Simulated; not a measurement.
All numbers below come from DFT PBE, scalar-relativistic, plane waves, PAW. All cells share a 420 eV cutoff and Γ-centred k meshes spaced about 0.3 Å⁻¹ or finer (0.25 for metals, 2π included). These runs have no spin polarisation.

These are static total energies at zero pressure.

Compare these two cells of Ti₂PdS₂, each relaxed at this level.

A. Space group P4/mbm (No. 127), tetragonal, a = 6.844 Å, c = 3.113 Å. Ti has 6 S at 2.53–2.55 Å, 1 Ti at 2.84 Å, 4 Pd at 3.05 Å and 2 Ti at 3.11 Å; around Pd lie 4 S at 2.61 Å, 8 Ti at 3.05 Å and 2 Pd at 3.11 Å; around S lie 6 Ti at 2.53–2.55 Å, 2 Pd at 2.61 Å, 1 S at 2.86 Å and 2 S at 3.11 Å.

B. Space group I4/mmm (No. 139), tetragonal, a = 3.282 Å, c = 14.349 Å. Ti is surrounded by 4 S at 2.46 Å, 4 Pd at 2.89 Å and 1 S at 2.92 Å; Pd is surrounded by 2 S at 2.53 Å, 8 Ti at 2.89 Å and 4 Pd at 3.28 Å; S has 4 Ti at 2.46 Å and 1 Pd at 2.53 Å.

Problem. Which would you expect to be lower, and how large is the difference?

Solution. B is lower, by 46 meV/atom. A has space group P4/mbm (No. 127), 14.6 Å³/atom and no gap on its mesh; B has space group I4/mmm (No. 139), 15.5 Å³/atom and no gap. Counting S atoms around Pd and Ti (those within 1.25 times the shortest such distance or 1.15 times the sum of covalent radii; a plus sign parts nearer from farther groups), A has Ti 6, Pd 4 and B has Ti 4+1, Pd 2. The lower one is the more open, so pressure narrows the difference. Both come from trial cells of a structure search.

Trial moments fell under 0.15 μB along the way in P4/mbm and I4/mmm; another start might hold them. Cells relaxed within their symmetry can be saddle points.

Wall-clock times, where recorded: PBE cell relaxation (4 runs, 5 to 10 atoms), 1.8 to 3 min each on one thread; PBE phonon run, 7 min on 3 threads. They ran on Intel Xeon Platinum 8488C (Sapphire Rapids). Launch command of the longest: `dft run input.yaml --threads 3 --pin off --max-ram 7680MiB --backend cpu --events-out ev --progress --plain --runs-dir out`. The times give a sense of scale, and aren't a controlled comparison. The hosts were shared, and the program was a development build.
